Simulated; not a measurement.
# Two states of CsMnF$_{3}$

```
CELL_PARAMETERS angstrom
0.00000 4.32464 4.32464
4.32464 0.00000 4.32464
4.32464 4.32464 0.00000
ATOMIC_POSITIONS crystal
Mn 0.00000 0.00000 0.00000
Mn 0.50000 0.50000 0.50000
F 0.75000 0.25000 0.25000
F 0.25000 0.75000 0.75000
F 0.25000 0.75000 0.25000
F 0.75000 0.25000 0.75000
F 0.25000 0.25000 0.75000
F 0.75000 0.75000 0.25000
Cs 0.25000 0.25000 0.25000
Cs 0.75000 0.75000 0.75000
```

Single point with r2SCAN. Cutoff 500 eV, PAW datasets, 5×5×5 Γ-centred k mesh, fermi-dirac filling (width 0.0336 eV).

State A: Mn1 up, Mn2 up (collinear spin). State B: Mn1 up, Mn2 down (collinear spin).

Q: Compare the two self-consistent states.

A: State B is lower by 7.1 meV an atom at zero smearing.

| state | free energy (meV/atom) | largest moment in a small sphere (μB) | net moment (μB/cell) | gap on mesh (eV) | pressure (GPa) | largest force (eV/Å) |
| --- | --- | --- | --- | --- | --- | --- |
| A | 7.1 | 4.30 | 10.00 | 2.97 | 0.0 | 0.00 |
| B | 0.0 | 4.27 | 0.00 | 4.37 | -0.4 | 0.00 |

Origin: a known structure type with other elements, at an estimated volume, so it need not be a known compound. Caveats: an odd or shifted mesh can miss the band edges, so this level's true gap may be smaller.

Run times: of two timed runs behind this (inputs of 10 atoms), the shorter needed 55 s of wall time and the longer 82 s, on 2 threads of Arm Neoverse V1. Launch command: `dft run input.yaml --threads 2 --pin off --max-ram 5120MiB --backend cpu --events-out ev --progress --plain --runs-dir out`. The hosts were shared, and the program was a development build.
